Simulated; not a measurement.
Theory: DFT PBE, scalar-relativistic, plane waves, PAW. The screen uses 420 eV, coarse Γ-centred meshes (up to 0.6 Å⁻¹ on the start cell), Gaussian smearing of 0.2 eV, tolerances of 0.08 eV/Å and 0.8 GPa and 16 steps at most, with the symmetry of each start kept. No spin polarisation. Energies are free energies per atom, good to about 0.1 eV/atom between metallic cells, end volumes are rough, and groups of ends are read at 0.1 Å.

Two trial cells of Zn₂Sb₃O₂, not yet relaxed:

A.

```cif
data_structure
_symmetry_space_group_name_H-M 'P4mm'
_symmetry_Int_Tables_number 99
_cell_length_a 3.1500
_cell_length_b 3.1500
_cell_length_c 13.2000
_cell_angle_alpha 90.000
_cell_angle_beta 90.000
_cell_angle_gamma 90.000
_cell_volume 130.98
loop_
_atom_site_label
_atom_site_type_symbol
_atom_site_symmetry_multiplicity
_atom_site_Wyckoff_symbol
_atom_site_fract_x
_atom_site_fract_y
_atom_site_fract_z
_atom_site_occupancy
Zn1 Zn 1 a 0.00000 0.00000 0.00000 1
Zn2 Zn 1 b 0.50000 0.50000 0.16300 1
Sb1 Sb 1 b 0.50000 0.50000 0.81700 1
Sb2 Sb 1 b 0.50000 0.50000 0.36300 1
Sb3 Sb 1 b 0.50000 0.50000 0.59000 1
O1 O 1 a 0.00000 0.00000 0.16300 1
O2 O 1 b 0.50000 0.50000 0.00000 1
```

B.

```cif
data_structure
_symmetry_space_group_name_H-M 'C222'
_symmetry_Int_Tables_number 21
_cell_length_a 7.0100
_cell_length_b 7.3710
_cell_length_c 5.5752
_cell_angle_alpha 90.000
_cell_angle_beta 90.000
_cell_angle_gamma 90.000
_cell_volume 288.07
loop_
_atom_site_label
_atom_site_type_symbol
_atom_site_symmetry_multiplicity
_atom_site_Wyckoff_symbol
_atom_site_fract_x
_atom_site_fract_y
_atom_site_fract_z
_atom_site_occupancy
Zn1 Zn 4 k 0.25000 0.25000 0.18860 1
Sb1 Sb 4 h 0.50000 0.78854 0.50000 1
Sb2 Sb 2 b 0.50000 0.00000 0.00000 1
O1 O 4 k 0.25000 0.25000 0.71199 1
```

Task: Compare their energies before and after the relaxation.

Result: As given, A is lower by 0.54 eV/atom. Relaxed, A is lower by 0.27 eV/atom, so the order holds. A goes from P4mm at 18.7 Å³/atom to P4mm at 19.0 Å³/atom and gains 0.09 eV/atom. B goes from C222 at 20.6 Å³/atom to C222 at 22.0 Å³/atom and gains 0.36 eV/atom. The closest pair in A goes from Zn–O at 2.15 Å to Zn–O at 2.09 Å. The closest pair in B goes from Sb–O at 2.13 Å to Zn–O at 1.95 Å. At the end: counting Sb or Zn atoms around O (for each partner element, those within 1.25 times its shortest distance or 1.15 times the sum of covalent radii, where it is the nearest in units of that sum or under 1.3), A has O 5 and B has O 3. A holds Sb–Sb nets (shortest 3.01 Å); in B the shortest Sb–Sb distance is 3.12 Å, near bonding range too.

No dispersion correction is applied, so the spacing and binding between layers, chains or molecules are poorly described (P4mm), and this can change margins and order among such cells. These runs have no spin–orbit coupling, which can matter for Sb.

Of two of the runs behind this (PBE cell relaxation; inputs of 7 atoms), the shorter took 92 s of wall time and the longer 2.3 min, on one thread of Arm Neoverse V2. Launch command: `dft run input.yaml --threads 1 --pin off --max-ram 2560MiB --backend cpu --events-out ev --progress --plain --runs-dir out`. The hosts were shared with other jobs. The program was a development build.
